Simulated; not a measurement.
# Relaxing vanadium (diamond)

Method: DFT, RPBE, plane waves (420 eV) with PAW, scalar-relativistic. (PAW data from PBE, frozen cores regenerated.)

k-point mesh 10×10×10, Fermi-Dirac smearing 0.1 eV, no spin polarisation. Cell and atoms relax.

Starting structure:

```
V
1.0
     0.00000    2.65267    2.65267
     2.65267    0.00000    2.65267
     2.65267    2.65267    0.00000
V
2
Direct
  0.12500 0.12500 0.12500
  0.87500 0.87500 0.87500
```

Q: What cell does the relaxation end in?

A: Fd-3m with a = 5.391 Å; 19.59 Å³ per atom against 18.67 at the start (4.9 %).

Q: How much energy does the relaxation gain?

A: 8.0 meV per atom.

Path of the relaxation (the plane waves are chosen anew near the end, which can shift the energy a little):

```
step  E − E(final) (meV/atom)  V (Å³/atom)  P (GPa)  max force (eV/Å)
   0                     8.02       18.666     2.93             0.000
   1                     2.94       19.032     1.68             0.000
   2                     0.33       19.546     0.11             0.000
   3                     0.33       19.586     0.00             0.000
   4                     0.00       19.586    -0.01             0.000
```

Cost: the RPBE relaxation behind this (2 atoms in its input) took 5.3 s of wall time on 2 threads of Arm Neoverse V1. The host was shared, and the program was a development build.
